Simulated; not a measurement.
Method: DFT PBE, scalar-relativistic, plane waves, PAW. All cells share a 420 eV cutoff and Γ-centred k meshes spaced at most about 0.3 Å⁻¹ (about 0.25 or finer for metals, 2π included). No spin polarisation.

All energies are static (0 K, no zero-point motion).

Two relaxed structures of ScSn3Se:

A.

```
Sc Sn Se
1.0
     4.76718    0.00000    0.00000
    -2.38359    4.12850    0.00000
     0.00000    0.00000    6.75449
Sc Sn Se
1 3 1
Direct
  0.66667 0.33333 0.00000
  0.33333 0.66667 0.27191
  0.33333 0.66667 0.72809
  0.66667 0.33333 0.50000
  0.00000 0.00000 0.00000
```

B.

```
Sc Sn Se
1.0
     4.39876    0.00000    0.00000
     0.00000    4.39876    0.00000
     0.00000    0.00000    7.59699
Sc Sn Se
1 3 1
Direct
  0.00000 0.00000 0.14430
  0.00000 0.50000 0.42663
  0.50000 0.50000 0.07145
  0.50000 0.00000 0.42663
  0.50000 0.50000 0.69888
```

Task: Which would you expect to be lower, and how large is the difference?

Result: A is lower, by 256 meV/atom. A has space group P-6m2 (No. 187), 26.6 Å³/atom and no gap on its mesh; B has space group P4mm (No. 99), 29.4 Å³/atom and no gap. Counting Sc or Sn atoms around Se (for each partner element, those within 1.25 times its shortest distance or 1.15 times the sum of covalent radii, where it is the nearest in units of that sum or under 1.3; a plus sign parts groups by distance over the sum of covalent radii), A has Se 3+6 and B has Se 5. The denser one is the lower, and pressure would at first widen the difference. Both come from invented guesses.

A magnetic state wasn't ruled out in cells without spin, among them P-6m2, P4mm. Cells relaxed within their symmetry can be saddle points.
